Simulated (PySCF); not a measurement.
Point groups of optimised structures. The calculation used PySCF 2.14.0, PBE0-D3(BJ)/def2-SVP geometry optimisation, gas phase. The symmetry is that of the one conformer found, every atom within 0.08 Å of its image; none is proved a minimum here.

(1) What symmetry has `[CH2:1]1[CH2:2][C@@H:3]2[CH2:4][CH2:5][C@H:6]1[CH2:7]2`?

(2) What symmetry has `[Br:1][c:2]1[cH:3][cH:4][cH:5][s:6]1`?

(3) Point group, rotor type and polarity of `[F:1][S:2]([F:3])([F:4])[F:5]`?

(4) Point group, rotor type and polarity of isopropyl isocyanide (`[C-]#[N+]C(C)C`)?

(5) `O` (H2O): symmetry, top, dipole?

(6) `N` (NH3): symmetry, top, dipole?

(7) Point group, rotor type and polarity of `[F:1][c:2]1[cH:3][cH:4][cH:5][cH:6][c:7]1[Br:8]`?

(8) What symmetry has `[CH3:1][CH2:2][N:3]([CH2:4][CH3:5])[CH2:6][CH3:7]` with C1–C2–N3–C4 154°, C2–N3–C4–C5 -77°, C2–N3–C6–C7 154° (triethylamine)?

Answers

(1) C2v; asymmetric top; symmetry number 2; 4 operations, which sort the 19 atoms into 7 sets; dipole 0.07 D; heavy atoms equivalent by symmetry: C1/C2/C4/C5, C3/C6.

(2) Cs; near-prolate asymmetric top; symmetry number 1; 2 operations, which sort the 9 atoms into 9 sets; dipole 1.41 D, in the ab plane, which is the mirror; heavy atoms equivalent by symmetry: none.

(3) C2v; asymmetric top; symmetry number 2; 4 operations, which sort the 5 atoms into 3 sets; dipole 0.97 D, along c, the twofold axis; A, B, C = 6417, 4006, 3148 MHz; heavy atoms equivalent by symmetry: F1/F5, F3/F4.

(4) Cs; asymmetric top; symmetry number 1; 2 operations, which sort the 12 atoms into 8 sets; dipole 3.99 D, in the ac plane, which is the mirror; A, B, C = 7983, 4325, 3093 MHz.

(5) C2v; asymmetric top; symmetry number 2; 4 operations, which sort the 3 atoms into 2 sets; dipole 2.03 D, along b, the twofold axis; A, B, C = 789483, 440592, 282779 MHz.

(6) C3v; oblate symmetric top; symmetry number 3; 6 operations, which sort the 4 atoms into 2 sets; dipole 1.79 D, along the axis; A, B, C = 291974, 291965, 190753 MHz.

(7) Cs; asymmetric top; symmetry number 1; 2 operations, which sort the 12 atoms into 12 sets; dipole 2.27 D, in the ab plane, which is the mirror; heavy atoms equivalent by symmetry: none.

(8) C3; oblate symmetric top; symmetry number 3; 3 operations, which sort the 22 atoms into 8 sets; this conformer is chiral (no improper operation); dipole 0.44 D, along the axis; A, B, C = 2330, 2325, 1340 MHz; heavy atoms equivalent by symmetry: C1/C5/C7, C2/C4/C6.

Run times: 8 timed runs behind this (PBE0-D3(BJ)/def2-SVP geometry optimisation; inputs of 3 to 22 atoms) took 0.6 s to 1.8 min of wall time each (median 33 s), on one thread of Intel Xeon at 2.3 GHz (where recorded). Some hosts were shared with other jobs, which can slow a run.
